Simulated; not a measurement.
Trial structure of InGaN2, not yet relaxed:

```cif
data_structure
_symmetry_space_group_name_H-M 'P4/mmm'
_symmetry_Int_Tables_number 123
_cell_length_a 3.5752
_cell_length_b 3.5752
_cell_length_c 5.0561
_cell_angle_alpha 90.000
_cell_angle_beta 90.000
_cell_angle_gamma 90.000
_cell_volume 64.63
loop_
_atom_site_label
_atom_site_type_symbol
_atom_site_symmetry_multiplicity
_atom_site_Wyckoff_symbol
_atom_site_fract_x
_atom_site_fract_y
_atom_site_fract_z
_atom_site_occupancy
In1 In 1 b 0.00000 0.00000 0.50000 1
Ga1 Ga 1 c 0.50000 0.50000 0.00000 1
N1 N 1 a 0.00000 0.00000 0.00000 1
N2 N 1 d 0.50000 0.50000 0.50000 1
```

Computed with DFT PBE, scalar-relativistic, plane waves, PAW. Plane waves to 420 eV, a k mesh through Γ of 6×6×4 on the computed 4-atom cell and Gaussian smearing (0.10 eV); no spin polarisation.

Energies over the elements count from the elements' standard structures at the same level (N₂ as a molecule), with no fitted energy shifts.

Q: What does a single point on this coarse mesh give?

A: The pressure is -24.8 GPa (the mean over three directions, positive in compression), the largest force is 0.00 eV/Å (symmetry fixes the atoms), and the energy is +0.80 eV/atom against the elements. The shortest distance is 2.53 Å.

Q: Is it a good guess?

A: A rough one: relaxing gains about 0.50 eV/atom (the start's value is from the coarse mesh, so the gain is rough) in 13 ionic steps and ends at +0.30 eV/atom on the finer mesh. The symmetry stays P4/mmm (No. 123). The volume per atom shrinks by 28.2 %, from 16.2 to 11.6 Å³. The shortest distance goes from 2.53 Å (Ga–N and In–N) to 2.26 Å (Ga–N and In–N). Conventional cell: a = 3.204 Å, c = 4.518 Å. Around In lie 6 N at 2.26–2.27 Å; around Ga lie 6 N at 2.26–2.27 Å; N on its first site is surrounded by 2 In at 2.26 Å and 4 Ga at 2.27 Å; 1 more site not described.

The last run used a 14×14×10 mesh (in the run's order of axes) for its 4-atom cell and Gaussian smearing of 0.10 eV. The relaxation can't lower the symmetry of the start, and the grade says only how near the guess is to its own end. Symmetry constrained the relaxation, so the result can be a saddle point. Another cell of InGaN2 relaxed alike, in P-4m2, lies 0.40 eV/atom lower, so this cell isn't the stable form at this level.

Wall-clock times with 4 atoms in the input, where recorded: PBE single point (3 runs), 3.9 to 12 s each; PBE cell relaxation (3 runs), 22 to 79 s each. They ran on one thread of Arm Neoverse V1. Launch command: `dft run input.yaml --threads 1 --pin off --max-ram 2560MiB --backend cpu --events-out ev --progress --plain --runs-dir out`. This isn't a like-for-like benchmark. The hosts were shared, and the program was a development build.
